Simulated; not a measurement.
# Rb2CrF6: reading a single point

```yaml
crystal:
  lattice:
    - [0.00000, 4.24289, 4.24289]
    - [4.24289, 0.00000, 4.24289]
    - [4.24289, 4.24289, 0.00000]
  atoms:
    - { symbol: Cr, position: [0.00000, 0.00000, 0.00000] }
    - { symbol: Rb, position: [0.25000, 0.25000, 0.25000] }
    - { symbol: Rb, position: [0.75000, 0.75000, 0.75000] }
    - { symbol: F, position: [0.78449, 0.21551, 0.21551] }
    - { symbol: F, position: [0.21551, 0.78449, 0.78449] }
    - { symbol: F, position: [0.21551, 0.78449, 0.21551] }
    - { symbol: F, position: [0.78449, 0.21551, 0.78449] }
    - { symbol: F, position: [0.21551, 0.21551, 0.78449] }
    - { symbol: F, position: [0.78449, 0.78449, 0.21551] }
```

Level: r2SCAN, collinear spin; 500 eV; 4×4×4 Γ-centred mesh; fermi-dirac occupations (width 0.1 eV); the program, fixed geometry.

Magnetic state (reached from a saved solution, and it need not be the lowest): Cr1 up.

(1) What is the character of the valence top and the conduction bottom?

(2) Describe some of the short contacts.

(3) What is the band gap?

(4) What does the stress say?

(5) What is the formation energy?

Origin: a known structure type with other elements, at an estimated volume, so it need not be a known compound.

Results:

(1) Within 0.7 eV of the edges, the states project mainly on Cr d (61 %) and F p (34 %) below the gap and on Cr d (70 %) and F p (26 %) above it.

(2) Cr–F at 1.83 Å: least valence density 0.84 e/Å³ and ELF 0.17 there. Rb–F at 3.01 Å: least valence density 0.07 e/Å³ and ELF 0.02 there, a closed-shell (ionic or weak) contact. These are pseudo-fields; inside the PAW spheres they differ from the all-electron ones.

(3) The gap is 0.80 eV, indirect or between spins (the least direct gap found is 0.84 eV).

(4) The pressure is -0.1 GPa (compression positive), so with the atoms held at these fractions the cell is close to zero pressure.

(5) -3.02 eV an atom against the elements' usual phases (free molecules for gases, crystals otherwise, with no correction for O₂ or N₂), so it is bound against them; other compounds may still compete. Relaxing would lower it.

Cost: the run behind this (9 atoms in its input) took 65 s of wall time on 2 threads (processor not recorded). The program was a development build.
